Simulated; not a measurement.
**Notes on a calculation: LuTe in the wurtzite structure**

Method: PBE, scalar-relativistic; no spin polarisation; PAW, 420 eV, Γ-centred 8×8×6 mesh, 0.05 eV Gaussian smearing; PAW files: the program's generated set soft_2.

This is a trial structure; measured cells of the compound in the Crystallography Open Database are in space group Fm-3m (rock salt).

Starting cell:

```
CELL_PARAMETERS angstrom
4.64809 0.00000 0.00000
-2.32405 4.02537 0.00000
0.00000 0.00000 7.61250
ATOMIC_POSITIONS crystal
Lu 0.66667 0.33333 0.00000
Lu 0.33333 0.66667 0.50000
Te 0.66667 0.33333 0.62520
Te 0.33333 0.66667 0.12520
```

The steps in volume:

| run | level | k-mesh | kind | V (Å³/atom) | P (GPa) | E − E(final) (meV/atom) | gap on the mesh (eV) |
| --- | --- | --- | --- | --- | --- | --- | --- |
| 1 | PBE | 8×8×6 | cell and atoms relaxed | 35.81 | 0.0 | 0.0 | metal |

Cell and atoms are those of this level's equilibrium.

The final structure (symmetry read at 0.01 Å). It takes space group P6_3mc (No. 186, hexagonal). The conventional cell has a = 4.251 Å, b = 4.251 Å, c = 9.152 Å, α = 90.00°, β = 90.00°, γ = 120.00°. Lu (site symmetry 3m) has 4 Te at 2.94 to 2.95 Å as nearest neighbours. Around Te (site symmetry 3m) lie 4 Lu at 2.94 to 2.95 Å. (Shells end 15 % past the nearest neighbour.)

```csv
atom,site,symmetry,x,y,z
Lu,2b,3m.,0.6667,0.3333,0.9732
Te,2b,3m.,0.6667,0.3333,0.6520
```

- At the final geometry the gap, band path included, is zero (metallic).
- The equation of state gives B0 = 32 GPa and B0′ = 3.8.
- Against the elements' standard states, run alike and uncorrected, the formation energy is -0.65 eV/atom.
- The runs in the table took roughly 10 core-minutes.

**Reading the result.**

A formal count (Lu³⁺, Te²⁻) leaves 1 electron a formula unit beyond the anions' closed shells. It goes into the bands above the anion p states, which fits the metal found.

No spin–orbit coupling, a notable omission for heavy elements.

Hardware for the timed run behind this: 2 threads of Arm Neoverse V2. The host was shared, and the program was a development build.
